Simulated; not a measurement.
## Li started midway between two neighbours in β-Si3N4, 43 atoms, charge +1 (first site at 0.266, 0.368, 0.500 in fractions of the cell)

All numbers come from an electronic-structure code (PAW, plane waves, no spin–orbit coupling) at the single k point (¼, ¼, ¼) without its symmetry partners. The atoms were relaxed with PBEsol in a fixed cell; other functionals are single points on those atoms unless said otherwise. The valence top and gap of the host come from its small cell on a dense mesh, with the band extrema sought between the mesh points, lined up by the mean potential, PBEsol gap 4.19 eV, HSE06 gap 5.76 eV. The charge correction uses an assumed dielectric constant of 8.

Cell: a = 7.625 Å, b = 7.625 Å, c = 8.731 Å, α = 90.00°, β = 90.00°, γ = 120.00°.

Nearest atoms after relaxation, from the placed atom (for vacancies from the middle of the vacant sites): N at 1.83 Å, N at 1.99 Å, N at 1.99 Å, N at 2.10 Å, N at 2.10 Å, Si at 2.23 Å, Si at 2.23 Å, Si at 2.30 Å.

Chemical potentials μ are those of reference phases of the elements at zero temperature by the same functional (the usual solids, diamond for C, grey Sn, and the molecules H2, N2, O2, F2, Cl2, Br2 and S8).

```
functional  E(defect) − E(host) − Σ nμ + q·E_VBM (eV)  monopole (eV)  alignment (eV)  formation energy at E_F = VBM (eV)  moment (μB)            wall time, shared host
    PBEsol                                      -0.76           0.33            0.05                               -0.38  0 (no spin)  26 s on NVIDIA H100 (relaxation)
     HSE06                                      -1.51           0.33            0.06                               -1.12  0 (no spin)               11 s on NVIDIA H100
```

All elements are taken at their own reference at once; growth conditions shift these energies, within the limits that competing phases set.

One k point and a cell of this size can leave errors of several tenths of an eV in such numbers.
